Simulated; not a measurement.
A calculation with the unnamed code. Plane-wave DFT: natural occupations of the f shells on orthogonalised atomic orbitals at the end of the run, rising, by spin; atoms or cell relaxed as the task says.

```
cell
1.0
    -5.7806   -5.7806    0.0000
     0.0000   -5.7806    5.7806
    -5.7806    0.0000    5.7806
Y Gd Se
7 1 8
Direct
  0.7489 0.2542 0.2474
  0.2544 0.2530 0.2464
  0.7519 0.7480 0.2472
  0.2463 0.7505 0.2484
  0.7485 0.2477 0.7508
  0.2517 0.2509 0.7499
  0.2505 0.7495 0.7525
  0.7454 0.7490 0.7515
  0.9958 0.9955 0.5079
  0.4974 0.9993 0.5007
  0.0006 0.4964 0.5049
  0.5005 0.5028 0.4962
  0.9975 0.0034 0.9975
  0.4979 0.9990 0.0038
  0.9999 0.5027 0.9967
  0.4997 0.5044 0.9962
```

Starting moments (μB): Gd 7; others 0.

cell charge: 0 e
spin: collinear
scf start: atoms
lower state search: off
functional: PBE
wave cutoff: 420 eV
k mesh: 4, 4, 4
k shift: 0, 0, 0 mesh steps
gaussian smearing: 0.05 eV
task: relax cell and atoms

Question: How are the f shells occupied at the end?

Answer: 

```tsv
shell atom	shell element	shell spin	shell occupation 1 (e)	shell occupation 2 (e)	shell occupation 3 (e)	shell occupation 4 (e)	shell occupation 5 (e)	shell occupation 6 (e)	shell occupation 7 (e)
7	Gd	up	1	1	1	1	1	1	1
7	Gd	down	0.03	0.03	0.03	0.04	0.06	0.06	0.06
```

Caveats: Gd without a U keeps its half-filled shell, but its 4f levels lie too near the Fermi level; occupations loosely converged; open f or d shells may hold a state above the lowest.

Run time: the PBE cell relaxation behind this (16 atoms in its input) took 16 min of wall time on 8 threads of Intel Xeon Platinum 8375C (Ice Lake), with a peak memory of 4.1 GiB. Command: `dft run input.yaml --threads 8 --pin off --max-ram 14336MiB --backend cpu --events-out ev --progress --plain --runs-dir out`. The host was shared, and the program was a development build.
